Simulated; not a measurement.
A P vacancy in zincblende BP, 63 atoms, charge −2

Computed with DFT, PBEsol, PAW, plane waves.

Command:

```sh
dft run in.yaml --threads 8 --pin off --max-ram 118750MiB --runs-dir r --events-out ev --progress --plain --backend cuda --devices 0, --max-vram 170GiB
```

The input less its lattice and atoms (starting moments on atoms near the defect: 1 μB in all):

```yaml
crystal:
  symmetry: { detect: false }
kpoints:
  mp_grid: { grid: [1, 1, 1], shift: [0.25, 0.25, 0.25] }
hamiltonian:
  xc: pbesol
total_charge: -2
magnetization:
  spin_polarized: true
  initial_magnetization: 1
  spin_locking: { lock_magnetization: hard }
scf:
  occupations: { method: fermi_dirac, width: 0.01 }
relax:
  f_tol: 0.03
  max_steps: 80
  escape_saddle: false
  adjacent_minimum: "off"
output:
  forces: true
  eigenvalues: true
  populations: true
  charged_corrections: { epsilon: 11 }
```

Start:

```
B P
1.0
     9.04038    0.00000    0.00000
     0.00000    9.04038    0.00000
     0.00000    0.00000    9.04038
B P
32 31
Direct
  0.00273 0.99970 0.99682
  0.00181 0.99821 0.50313
  0.00068 0.50060 0.00024
  0.00276 0.49989 0.50163
  0.49903 0.99910 0.99938
  0.49919 0.00008 0.50234
  0.50095 0.49819 0.99563
  0.49634 0.50083 0.49903
  0.25104 0.24971 0.00129
  0.24799 0.24621 0.50187
  0.24646 0.75058 0.00035
  0.25052 0.74688 0.49961
  0.74907 0.24575 0.99984
  0.75103 0.25160 0.49985
  0.74915 0.74427 0.00070
  0.75075 0.75449 0.49661
  0.25234 0.99894 0.25008
  0.24901 0.00098 0.74996
  0.25231 0.49910 0.24672
  0.25235 0.50087 0.75064
  0.75001 0.00199 0.24871
  0.74780 0.00415 0.75302
  0.75332 0.49632 0.24643
  0.75305 0.49917 0.75036
  0.00466 0.24658 0.25001
  0.99709 0.25020 0.74889
  0.00064 0.74981 0.24533
  0.00194 0.75217 0.75220
  0.50078 0.24899 0.24972
  0.49842 0.25042 0.75094
  0.49937 0.75003 0.24533
  0.49925 0.74985 0.75136
  0.12993 0.12450 0.12816
  0.12770 0.12526 0.62824
  0.12759 0.62346 0.12490
  0.12366 0.62627 0.62339
  0.62043 0.12553 0.12362
  0.62353 0.12419 0.62350
  0.62865 0.62860 0.12510
  0.37558 0.37200 0.12499
  0.37813 0.37473 0.62214
  0.37607 0.87191 0.12360
  0.37804 0.87440 0.62291
  0.87185 0.37758 0.12580
  0.87705 0.37346 0.62021
  0.87380 0.87273 0.12318
  0.87426 0.87368 0.62291
  0.37951 0.12465 0.37448
  0.37844 0.12192 0.87819
  0.37650 0.62400 0.37351
  0.37679 0.62525 0.87544
  0.87231 0.12616 0.37381
  0.87435 0.12300 0.87176
  0.87292 0.62350 0.37763
  0.87460 0.62662 0.87372
  0.12482 0.37457 0.37176
  0.12663 0.37814 0.87313
  0.13053 0.87775 0.37499
  0.12553 0.87248 0.87638
  0.62634 0.37530 0.37555
  0.62035 0.37479 0.87877
  0.62341 0.87894 0.37853
  0.62597 0.87695 0.87787
```

Steps:

```
 step  energy less the first (eV)  largest force component (eV/Å)
start                       0.000                           1.765
    1                      -0.863                           0.692
    2                      -1.103                           0.246
    3                      -1.130                           0.076
    4                      -1.133                           0.030
    5                      -1.134                           0.005
```

A structure on the way, about -1.10 eV from the start:

```
B P
1.0
     9.04038    0.00000    0.00000
     0.00000    9.04038    0.00000
     0.00000    0.00000    9.04038
B P
32 31
Cartesian
  9.0382 9.0334 9.0399
  0.0030 9.0384 4.5268
  0.0015 4.5263 9.0344
  0.0007 4.5131 4.5192
  4.5379 9.0336 9.0314
  4.5139 9.0291 4.5205
  4.5287 4.5204 9.0182
  4.4887 4.4852 4.5060
  2.2685 2.2633 9.0272
  2.2699 2.2649 4.5241
  2.2708 6.7664 9.0345
  2.2694 6.7668 4.5145
  6.7799 2.2630 9.0324
  6.7694 2.2648 4.5123
  6.7741 6.7657 9.0177
  6.8454 6.8302 4.5134
  2.2660 9.0322 2.2606
  2.2564 0.0042 6.7649
  2.2754 4.5306 2.2621
  2.2800 4.5146 6.7602
  6.7747 9.0275 2.2602
  6.7786 9.0295 6.7759
  6.7610 4.5137 2.2816
  6.8397 4.4817 6.7907
  0.0008 2.2587 2.2591
  0.0067 2.2527 6.7641
  9.0357 6.7638 2.2612
  9.0394 6.7742 6.7796
  4.5341 2.2658 2.2625
  4.5243 2.2703 6.7604
  4.5217 6.7569 2.2786
  4.4805 6.8357 6.7967
  1.1404 1.1303 1.1259
  1.1369 1.1353 5.6306
  1.1380 5.6362 1.1304
  1.1378 5.6470 5.6534
  5.6463 1.1327 1.1301
  5.6534 1.1282 5.6486
  5.6521 5.6438 1.1326
  3.4044 3.3976 1.1253
  3.4294 3.4209 5.6049
  3.4077 7.8996 1.1355
  3.4007 7.8914 5.6588
  7.9086 3.3972 1.1377
  7.8969 3.4036 5.6511
  7.9052 7.8962 1.1235
  7.9116 7.9036 5.6535
  3.3962 1.1370 3.3929
  3.4047 1.1362 7.8955
  3.4306 5.6078 3.4362
  3.4280 5.6567 7.8668
  7.9066 1.1294 3.3965
  7.9125 1.1278 7.9033
  7.8867 5.6435 3.4281
  7.8997 5.6284 7.8828
  1.1465 3.3951 3.3907
  1.1407 3.3988 7.8949
  1.1334 7.8958 3.3982
  1.1373 7.9076 7.9057
  5.6047 3.4227 3.4370
  5.6691 3.4214 7.8632
  5.6514 7.8755 3.4287
  5.6391 7.8857 7.8806
```

End:

```
B P
1.0
     9.04038    0.00000    0.00000
     0.00000    9.04038    0.00000
     0.00000    0.00000    9.04038
B P
32 31
Cartesian
  0.0001 9.0333 9.0377
  0.0055 9.0389 4.5280
  0.0007 4.5301 9.0349
  0.0028 4.5111 4.5197
  4.5372 9.0341 9.0350
  4.5184 9.0359 4.5198
  4.5272 4.5201 9.0234
  4.4575 4.4503 4.4698
  2.2696 2.2624 9.0333
  2.2693 2.2623 4.5301
  2.2691 6.7655 9.0317
  2.2680 6.7691 4.5094
  6.7726 2.2622 9.0315
  6.7763 2.2608 4.5093
  6.7762 6.7689 9.0227
  6.8567 6.8492 4.4922
  2.2691 9.0366 2.2599
  2.2584 9.0400 6.7630
  2.2711 4.5330 2.2608
  2.2706 4.5114 6.7671
  6.7716 9.0295 2.2605
  6.7812 9.0362 6.7775
  6.7692 4.5126 2.2724
  6.8587 4.4594 6.8174
  0.0033 2.2620 2.2600
  0.0065 2.2516 6.7632
  9.0366 6.7645 2.2606
  0.0030 6.7741 6.7776
  4.5401 2.2642 2.2608
  4.5184 2.2636 6.7670
  4.5197 6.7620 2.2725
  4.4649 6.8526 6.8192
  1.1387 1.1317 1.1290
  1.1382 1.1313 5.6346
  1.1362 5.6384 1.1291
  1.1387 5.6486 5.6487
  5.6454 1.1293 1.1290
  5.6557 1.1316 5.6486
  5.6552 5.6480 1.1310
  3.4049 3.3978 1.1340
  3.4199 3.4129 5.6193
  3.4058 7.9005 1.1317
  3.4041 7.8948 5.6467
  7.9076 3.3987 1.1317
  7.9018 3.3972 5.6467
  7.9048 7.8977 1.1288
  7.9133 7.9061 5.6547
  3.4029 1.1418 3.3937
  3.4033 1.1282 7.9012
  3.4220 5.6132 3.4231
  3.4231 5.6488 7.8713
  7.9091 1.1273 3.3942
  7.9120 1.1331 7.9050
  7.8890 5.6395 3.4256
  7.9018 5.6389 7.8870
  1.1490 3.3958 3.3937
  1.1353 3.3962 7.9013
  1.1344 7.9021 3.3942
  1.1402 7.9049 7.9050
  5.6204 3.4148 3.4231
  5.6557 3.4165 7.8708
  5.6466 7.8816 3.4258
  5.6460 7.8948 7.8872
```

The calculation finished and met its thresholds.

Time: 3.6 s of wall time on one NVIDIA GB200 with 8 processor threads, on a host shared with other runs; peak host memory 1.7 GiB.

**Question.** How much energy did the relaxation gain, and which atom moved most?

**Answer.** 1.13 eV in 5 steps, from a start with small random displacements; atom 8 (B) moved 0.09 Å, the median atom 0.04 Å (drift of the whole cell removed).

The moment started at 1 μB and ended at 1.0 μB; no other spin state is shown. The program warned that the state may not be the lowest. The one k point has no symmetry partners, which can distort the end along one axis.
